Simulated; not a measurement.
This Sn3S5 structure is the end of a relaxation. The cell was found from a structure generator's guess, not taken from experiment.

Computed with DFT PBE, scalar-relativistic, plane waves, PAW. Cutoff 420 eV, Γ-centred mesh, Gaussian smearing, no spin polarisation.

```cif
data_structure
_symmetry_space_group_name_H-M 'P 1'
_symmetry_Int_Tables_number 1
_cell_length_a 3.8454
_cell_length_b 3.8454
_cell_length_c 13.7530
_cell_angle_alpha 90.000
_cell_angle_beta 90.000
_cell_angle_gamma 90.000
_cell_volume 203.37
loop_
_atom_site_label
_atom_site_type_symbol
_atom_site_fract_x
_atom_site_fract_y
_atom_site_fract_z
_atom_site_occupancy
Sn1 Sn 0.50000 0.50000 0.21262 1
Sn2 Sn 0.50000 0.50000 0.78738 1
Sn3 Sn 0.00000 0.00000 0.50000 1
S1 S 0.00000 0.00000 0.17023 1
S2 S 0.00000 0.00000 0.82977 1
S3 S 0.00000 0.00000 0.00000 1
S4 S 0.50000 0.50000 0.39244 1
S5 S 0.50000 0.50000 0.60756 1
```

Formation energies are uncorrected and refer to the elements' standard structures at the same level. The references include grey tin.

Problem. What space group does it have?

Solution. P4/mmm (No. 123). Conventional cell: a = 3.845 Å, c = 13.753 Å. Sn on a site of symmetry 4mm has 1 S at 2.47 Å and 4 S at 2.78 Å; around Sn on a site of symmetry 4/mmm lie 8 S at 3.10 Å; around S on a site of symmetry 4mm lie 1 S at 2.34 Å and 4 Sn at 2.78 Å; around S on a site of symmetry 4/mmm lie 2 S at 2.34 Å; 1 more site not described.

Problem. How far does it lie from the elements in energy?

Solution. −0.08 eV/atom.

Problem. Is it a metal?

Solution. Yes, bands cross the Fermi level on the 8×8×4 mesh.

Problem. From what recipe could a structure generator have reached it?

Solution. One such recipe: species swapped into a database cell of Ti3Pd5 (P4/mmm, No. 123). Other recipes can lead to the same cell.

The last run used an 8×8×4 mesh (in the run's order of axes) for its 8-atom cell and Gaussian smearing of 0.10 eV. The reference form of S is held partly by dispersion forces, which this level lacks. A structure relaxed within its symmetry needn't be a true minimum. Another cell of the same search, in P1, lies 46 meV/atom lower, so this cell isn't the stable form at this level.

Timing: 3 of the runs behind this (PBE cell relaxation; inputs of 8 atoms) took 1.9 to 2.6 min of wall time each, on 1 to 4 threads of Intel Xeon Platinum 8259CL (Skylake/Cascade Lake). Launch command of the longest: `dft run input.yaml --threads 4 --pin off --max-ram 10240MiB --backend cpu --events-out ev --progress --plain --runs-dir out`. The hosts were shared with other jobs. The program was a development build.
